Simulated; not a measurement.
# CuO under changes of volume

One of the cells (11.721 Å³/atom); the others are scaled copies at fixed shape and fractional positions:

```
Cu O
1.0
     3.17550    0.00000    0.00000
     0.00000    3.17550    0.00000
     0.00000    0.00000    4.64953
Cu O
2 2
Direct
  0.00000 0.00000 0.00000
  0.50000 0.50000 0.00000
  0.50000 0.00000 0.26700
  0.00000 0.50000 0.73300
```

The cell was built by a generator and needn't be a form met in nature.

| Property | Result |
| --- | --- |
| Program | unnamed code |
| Functional | PBEsol |
| Potentials or basis | built-in PAW |
| Cutoff | 420 eV (not typed: the program's choice for these potentials) |
| k mesh | 8 × 8 × 6 |
| Occupations | fermi-dirac, width 0.05 eV |
| Spin | no spin polarisation |

```csv
volume (Å³/atom),energy over the lowest point (meV/atom),pressure (GPa),largest force (eV/Å)
11.018,90.77,22.0,0.530
11.252,62.13,17.5,0.817
11.487,?,?,?
11.721,22.81,9.9,1.322
11.956,10.83,6.7,1.543
12.190,3.46,3.8,1.745
12.424,0.00,1.2,1.931
```

Q: What does the run at 11.487 Å³/atom give?

A: Energy over the lowest point 39.67 meV/atom; pressure 13.5 GPa; largest force 1.080 eV/Å.

Worked out: A Birch-Murnaghan fit of order 3 (a polynomial in V^(-2/3)) to the other rows has its minimum at 12.53 Å³/atom, just outside them, with B0 = V·E''(V) = 124 GPa and B' = 4.9 at fixed shape and positions, which overstates the stiffness. It gives 39.63 meV/atom at 11.487 Å³/atom, against the run's 39.67, and -dE/dV = 13.4 GPa, against 13.5.

Energies are extrapolated to zero smearing.

Caveats: the run has no spin polarisation; the PAW data sets come from PBE, with cores solved anew for the run's functional, which leaves a small shift of forces and pressure; forces of over 1 eV/Å show positions far from the minimum, so gaps and moduli don't describe the material at rest (some runs).

Run times: 7 timed runs behind this (PBEsol single point; inputs of 4 atoms) needed 2.1 to 2.3 s of wall time each (median 2.2 s), on 2 threads of Arm Neoverse V2. Launch command: `dft run input.yaml --threads 2 --pin off --max-ram 5632MiB --backend cpu --events-out ev --progress --plain --runs-dir out`. The hosts were shared, so the times are rough. The program was a development build.
